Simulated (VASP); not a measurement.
# GeSe (Fm-3m) in VASP: further runs

Runs on GeSe. Level: PBEsol. Tasks: relaxation of cell and atoms.

Everything below comes from runs of VASP 6.6.1. Logs are shortened: lines on timing, memory, paths and dates and some standing lists are left out, and cuts for length are marked.

## (1) The structure

It takes space group Fm-3m (No. 225, cubic). The conventional cell has a = 5.617 Å, b = 5.617 Å, c = 5.617 Å, α = 90.00°, β = 90.00°, γ = 90.00°. Around Ge (site symmetry m-3m) lie 6 Se at 2.81 Å. Se (site symmetry m-3m) is surrounded by 6 Ge at 2.81 Å.

The cell was built by a generator and needn't be a form met in nature.

## (2) Relaxation of cell and atoms, PBEsol

INCAR

```
ALGO = Normal
EDIFF = 1E-6
EDIFFG = -0.01
ENCUT = 600
GGA = PS
IBRION = 2
ISIF = 3
ISMEAR = 0
LASPH = T
LCHARG = F
LREAL = F
LWAVE = F
NELM = 80
NSW = 90
PREC = Accurate
SIGMA = 0.03
```

KPOINTS

```
k-points
0
Gamma
  10 10 10
```

POSCAR

```
GeSe
1.0
    0.0000000000      2.8084536600      2.8084536600
    2.8084536600      0.0000000000      2.8084536600
    2.8084536600      2.8084536600      0.0000000000
Ge Se
1 1
Direct
    0.0000000000      0.0000000000      0.0000000000
    0.5000000000      0.5000000000      0.5000000000
```

Potentials or basis: VASP PAW PBE potentials, release 64 (Ge_d, Se).

Launch:

```
$ cat potpaw_PBE.64/Ge_d/POTCAR potpaw_PBE.64/Se/POTCAR > POTCAR
$ mpirun -np 1 vasp_std > vasp.out
```

OUTCAR:

```text
EDIFF = 1E-6
   EDIFFG = -0.01
   ENCUT = 600
   GGA = PS
   IBRION = 2
   ISIF = 3
   ISMEAR = 0
   LASPH = T
   LREAL = F
   NELM = 80
   NSW = 90
   PREC = Accurate

 ion  position               nearest neighbor table
   1  0.000  0.000  0.000-   2 2.81   2 2.81   2 2.81   2 2.81   2 2.81   2 2.81
   2  0.500  0.500  0.500-   1 2.81   1 2.81   1 2.81   1 2.81   1 2.81   1 2.81

  LATTYP: Found a face centered cubic cell.
 ALAT       =     5.6169073200

  Lattice vectors:

 A1 = (   0.0000000000,   2.8084536600,   2.8084536600)
 A2 = (   2.8084536600,   0.0000000000,   2.8084536600)
 A3 = (   2.8084536600,   2.8084536600,   0.0000000000)

Analysis of symmetry for initial positions (statically):
=====================================================================
 Subroutine PRICEL returns:
 Original cell was already a primitive cell.

 Routine SETGRP: Setting up the symmetry group for a
 face centered cubic supercell.

 Subroutine GETGRP returns: Found 48 space group operations
 (whereof 48 operations were pure point group operations)
 out of a pool of 48 trial point group operations.

The static configuration has the point symmetry O_h .

Analysis of symmetry for dynamics (positions and initial velocities):
=====================================================================
 Subroutine PRICEL returns:
 Original cell was already a primitive cell.

 Routine SETGRP: Setting up the symmetry group for a
 face centered cubic supercell.

 Subroutine GETGRP returns: Found 48 space group operations
 (whereof 48 operations were pure point group operations)
 out of a pool of 48 trial point group operations.

The dynamic configuration has the point symmetry O_h .

 Subroutine INISYM returns: Found 48 space group operations
 (whereof 48 operations are pure point group operations),
 and found     1 'primitive' translations

----------------------------------------------------------------------------------------

                                     Primitive cell

  volume of cell :      44.3029

  direct lattice vectors                    reciprocal lattice vectors
     0.000000000  2.808453660  2.808453660    -0.178033915  0.178033915  0.178033915
     2.808453660  0.000000000  2.808453660     0.178033915 -0.178033915  0.178033915
     2.808453660  2.808453660  0.000000000     0.178033915  0.178033915 -0.178033915

  length of vectors
     3.971753255  3.971753255  3.971753255     0.308363786  0.308363786  0.308363786

  position of ions in fractional coordinates (direct lattice)
     0.000000000  0.000000000  0.000000000
     0.500000000  0.500000000  0.500000000

  ion indices of the primitive-cell ions
   primitive index   ion index
                 1           1
                 2           2

----------------------------------------------------------------------------------------

 KPOINTS: k-points

Automatic generation of k-mesh.
 Grid dimensions read from file:
 generate k-points for:   10   10   10

 Generating k-lattice:

  Cartesian coordinates                     Fractional coordinates (reciprocal lattice)
    -0.017803391  0.017803391  0.017803391     0.100000000  0.000000000  0.000000000
     0.017803391 -0.017803391  0.017803391     0.000000000  0.100000000  0.000000000
     0.017803391  0.017803391 -0.017803391     0.000000000  0.000000000  0.100000000

  Length of vectors
     0.030836379  0.030836379  0.030836379

  Shift w.r.t. Gamma in fractional coordinates (k-lattice)
     0.000000000  0.000000000  0.000000000

 Subroutine IBZKPT returns following result:
 ===========================================

 Found     47 irreducible k-points:

 Following reciprocal coordinates:
            Coordinates               Weight
  0.000000  0.000000  0.000000      1.000000
  0.100000  0.000000  0.000000      8.000000
  0.200000  0.000000  0.000000      8.000000
  0.300000  0.000000  0.000000      8.000000
  0.400000  0.000000  0.000000      8.000000
  0.500000  0.000000  0.000000      4.000000
[... 16 lines left out ...]
  0.300000  0.300000  0.000000      6.000000
  0.400000  0.300000  0.000000     24.000000
 [... further k-points ...]
   k-points           NKPTS =     47   k-points in BZ     NKDIM =     47   number of bands    NBANDS=     14
   number of dos      NEDOS =    301   number of ions     NIONS =      2
   total plane-waves  NPLWV =  32768
   dimension x,y,z NGX =    32 NGY =   32 NGZ =   32
   dimension x,y,z NGXF=    64 NGYF=   64 NGZF=   64
   ions per type =               1   1
   NGX,Y,Z   is equivalent  to a cutoff of  13.39, 13.39, 13.39 a.u.
   NGXF,Y,Z  is equivalent  to a cutoff of  26.79, 26.79, 26.79 a.u.
 SYSTEM =  unknown system
   PREC   = accura    normal or accurate (medium, high low for compatibility)
   ISTART =      0    job   : 0-new  1-cont  2-samecut
   ICHARG =      2    charge: 1-file 2-atom 10-const
   ISPIN  =      1    spin polarized calculation?
   LNONCOLLINEAR =      F non collinear calculations
   LSORBIT =      F    spin-orbit coupling
   LASPH  =      T    aspherical Exc in radial PAW
   ENCUT  =  600.0 eV  44.10 Ry    6.64 a.u.   7.93  7.93  7.93*2*pi/ulx,y,z
   NELM   =     80;   NELMIN=  2; NELMDL= -5     # of ELM steps
   EDIFF  = 0.1E-05   stopping-criterion for ELM
   LREAL  =      F    real-space projection
   EDIFFG = -.1E-01   stopping-criterion for IOM
   NSW    =     90    number of steps for IOM
   IBRION =      2    ionic relax: 0-MD 1-quasi-New 2-CG
   NFREE  =      1    steps in history (QN), initial steepest desc. (CG)
   ISIF   =      3    stress and relaxation
   ISYM   =      2    0-nonsym 1-usesym 2-fastsym
   POTIM  = 0.5000    time-step for ionic-motion
   TEBEG  =    0.0;   TEEND  =   0.0 temperature during run
   PSTRESS=    0.0 pullay stress
   NELECT =      20.0000    total number of electrons
   NUPDOWN=      -1.0000    fix difference up-down
   EMIN   =  10.00;   EMAX   =-10.00  energy-range for DOS
   EFERMI =   0.00;   METHOD = LEGACY
   ISMEAR =     0;   SIGMA  =   0.03  broadening in eV -4-tet -1-fermi 0-gaus
   EFERMI_NEDOS =   21; number of points for ismear=-14 and -15
   IALGO  =     38    algorithm
   IMIX   =      4    mixing-type and parameters
     AMIX     =   0.40;   BMIX     =  1.00
     AMIX_MAG =   1.60;   BMIX_MAG =  1.00
  volume/ion in A,a.u.               =      22.15       149.49
  Fermi-wavevector in a.u.,A,eV,Ry     =   1.255859  2.373229 21.458863  1.577182
  Thomas-Fermi vector in A             =   2.389595
   LORBIT       =      0    0 simple, 1 ext, 2 COOP (PROOUT), +10 PAW based schemes
   GGA     = PS    functional components
   LHFCALC =     F    Hartree Fock is set to
   AEXX    =    0.0000 exact exchange contribution
   IVDW    =     0    specifies the selected vdW correction
   LEPSILON=     F    determine dielectric tensor
   LRPA    =     F    only Hartree local field effects (RPA)
 conjugate gradient relaxation of ions
 non-spin polarized calculation
 Gauss-broadening in eV      SIGMA  =   0.03
  energy-cutoff  :      600.00
  volume of cell :       44.30
 maximum number of plane-waves:      1494
   NGX = 15   NGY = 15   NGZ = 15

--------------------------------------- Ionic step        1  -------------------------------------------

 number of electron      19.9999995 magnetization

 Free energy of the ion-electron system (eV)
  ---------------------------------------------------
  ext. energy  EPLUGINS =         0.00000000
  ---------------------------------------------------
  free energy    TOTEN  =        -9.25974622 eV

  energy without entropy =       -9.25974622  energy(sigma->0) =       -9.25974622

------------------------ aborting loop because EDIFF is reached ----------------------------------------

  FORCE on cell =-STRESS in cart. coord.  units (eV):
  Direction    XX          YY          ZZ          XY          YZ          ZX
  --------------------------------------------------------------------------------------
  -------------------------------------------------------------------------------------
  Total       -0.4755160     -0.4755160     -0.4755160      0.0000000     -0.0000000      0.0000000
  in kB      -17.1966549    -17.1966549    -17.1966549      0.0000000     -0.0000000      0.0000000
  external PRESSURE =     -17.1966549 kB  Pullay stress =       0.0000000 kB
[... 57 lines left out ...]
  energy  without entropy=       -9.2666422517  energy(sigma->0) =       -9.26664225

--------------------------------------- Ionic step        3  -------------------------------------------

 number of electron      19.9999989 magnetization

 Free energy of the ion-electron system (eV)
  ---------------------------------------------------
  ext. energy  EPLUGINS =         0.00000000
  ---------------------------------------------------
  free energy    TOTEN  =        -9.26694164 eV

  energy without entropy =       -9.26694164  energy(sigma->0) =       -9.26694164

 E-fermi :   5.5757     XC(G=0): -10.4542

 val. band max:        5.3976303863   @ k =   0.5000   0.0000   0.0000
 cond. band min:       5.7014700827   @ k =   0.5000   0.0000   0.0000
 fundamental gap:      0.3038396964
 Fermi energy:         5.5757167732

 k-point     1 :       0.0000    0.0000    0.0000
  band No.  band energies     occupation
      1     -19.6053      2.00000
      2     -19.6053      2.00000
      3     -19.6013      2.00000
      4     -19.6013      2.00000
      5     -19.6013      2.00000
      6      -9.7279      2.00000
      7       0.0890      2.00000
      8       3.0530      2.00000
      9       3.0530      2.00000
     10       3.0530      2.00000
     11       9.6122      0.00000
     12       9.6122      0.00000
     13       9.6122      0.00000
     14      11.3144      0.00000
[... 375 lines left out ...]
 k-point    24 :       0.4000    0.3000    0.0000
  band No.  band energies     occupation
      1     -19.6142      2.00000
      2     -19.6032      2.00000
      3     -19.6031      2.00000
      4     -19.5951      2.00000
      5     -19.5948      2.00000
      6      -8.2773      2.00000
      7      -2.5216      2.00000
      8       0.7748      2.00000
      9       1.5092      2.00000
     10       1.7723      2.00000
     11       8.7174      0.00000
     12       9.9194      0.00000
     13      10.1739      0.00000
     14      10.5633      0.00000

 [... further k-points ...]
[... 5 lines left out ...]
  --------------------------------------------------------------------------------------
  -------------------------------------------------------------------------------------
  Total       -0.0129163     -0.0129163     -0.0129163      0.0000000      0.0000000     -0.0000000
  in kB       -0.4812500     -0.4812500     -0.4812500      0.0000000      0.0000000     -0.0000000
  external PRESSURE =      -0.4812500 kB  Pullay stress =       0.0000000 kB
[... 17 lines left out ...]
  FREE ENERGIE OF THE ION-ELECTRON SYSTEM (eV)
  ---------------------------------------------------
  free  energy   TOTEN  =        -9.2669416446 eV

  energy  without entropy=       -9.2669416446  energy(sigma->0) =       -9.26694164

 reached required accuracy - stopping structural energy minimisation
```

Run time: 22 s. Hardware: 1 thread of Intel Xeon 6975P-C (Granite Rapids), shared host; peak memory 0.2 GiB.

What came out:

| Quantity | Value |
| --- | --- |
| Free energy | -9.2669 eV |
| Relaxed volume | 21.50 Å³/atom |
| Relaxed cell | a = 3.932 Å, b = 3.932 Å, c = 3.932 Å, α = 60.00°, β = 60.00°, γ = 60.00° |
| Space group after relaxing (to 0.05 Å) | Fm-3m (No. 225) |
| Energy gained by relaxing | 3.6 meV/atom |
| Ionic steps | 3 |
| Pressure after relaxing | 0.0 GPa |
| Band gap on the k mesh | 0.30 eV, direct |

The path:
| step | energy change (eV) | largest force (eV/Å) | pressure (GPa) | volume (Å³) |
| --- | --- | --- | --- | --- |
| 1 | 0.0000 | 0.0000 | -1.72 | 44.30 |
| 2 | -0.0069 | 0.0000 | 0.29 | 42.80 |
| 3 | -0.0072 | 0.0000 | -0.05 | 43.00 |

Final structure:
```cif
data_structure
_symmetry_space_group_name_H-M 'P 1'
_symmetry_Int_Tables_number 1
_cell_length_a 3.9325
_cell_length_b 3.9325
_cell_length_c 3.9325
_cell_angle_alpha 60.000
_cell_angle_beta 60.000
_cell_angle_gamma 60.000
_cell_volume 43.00
loop_
_atom_site_label
_atom_site_type_symbol
_atom_site_fract_x
_atom_site_fract_y
_atom_site_fract_z
_atom_site_occupancy
Ge1 Ge 0.00000 0.00000 0.00000 1
Se1 Se 0.50000 0.50000 0.50000 1
```

Caveat: the PAW data sets were made with another functional, which shifts forces and pressure a little. A k mesh can miss the band edges.

## (3) Relaxation of cell and atoms, PBEsol

This run uses another cell than the first one, of 21.50 Å³/atom, 0.971 times its volume.

INCAR: that of step 2 with these lines changed.

```diff
@@ -1,4 +1,4 @@
 ALGO = Normal
-EDIFF = 1E-6
-EDIFFG = -0.01
+EDIFF = 1E-7
+EDIFFG = -0.005
 ENCUT = 600
```

KPOINTS is that of step 2.

POSCAR

```
GeSe                                    
1.0
    0.0000000000      2.7806706625      2.7806706625
    2.7806706625     -0.0000000000      2.7806706625
    2.7806706625      2.7806706625      0.0000000000
  Ge              Se            
     1     1
Direct
     0.0000000000000000    0.0000000000000000    0.0000000000000000
     0.5000000000000000    0.5000000000000000    0.5000000000000000
```

Potentials or basis: VASP PAW PBE potentials, release 64 (Ge_d, Se).

Launch:

```
$ cat potpaw_PBE.64/Ge_d/POTCAR potpaw_PBE.64/Se/POTCAR > POTCAR
$ mpirun -np 1 vasp_std > vasp.out
```

Run time: 16 s. Hardware: 1 thread of Intel Xeon 6975P-C (Granite Rapids), shared host; peak memory 0.2 GiB.

Results (log left out):

```yaml
Free_energy: -9.2668 eV
Relaxed_volume: 21.52 Å³/atom
Relaxed_cell: a = 3.933 Å, b = 3.933 Å, c = 3.933 Å, α = 60.00°, β = 60.00°, γ = 60.00°
Space_group_after_relaxing_to_0.05_Å: Fm-3m (No. 225)
Energy_gained_by_relaxing: 0.0 meV/atom
Ionic_steps: 2
Pressure_after_relaxing: 0.0 GPa
Band_gap_on_the_k_mesh: 0.30 eV, direct
```

Final structure:
```
Ge Se
1.0
     0.00000    2.78139    2.78139
     2.78139    0.00000    2.78139
     2.78139    2.78139    0.00000
Ge Se
1 1
Direct
  0.00000 0.00000 0.00000
  0.50000 0.50000 0.50000
```

Levels at points of the mesh, in eV from the valence-band top:
```
           k point  band 6  band 7  band 8  band 9  band 10  band 11  band 12  band 13  band 14
(0.00, 0.00, 0.00)  -15.12   -5.31   -2.34   -2.34    -2.34     4.21     4.21     4.21     5.92
(0.50, 0.00, 0.00)  -13.55   -9.66   -2.10   -2.10     0.00     0.30     0.62     0.62     9.44
(0.50, 0.50, 0.00)  -13.20   -7.31   -6.61   -4.29    -4.29     2.62     5.85     5.85     7.22
```

Caveat: the PAW data sets were made with another functional, which shifts forces and pressure a little.
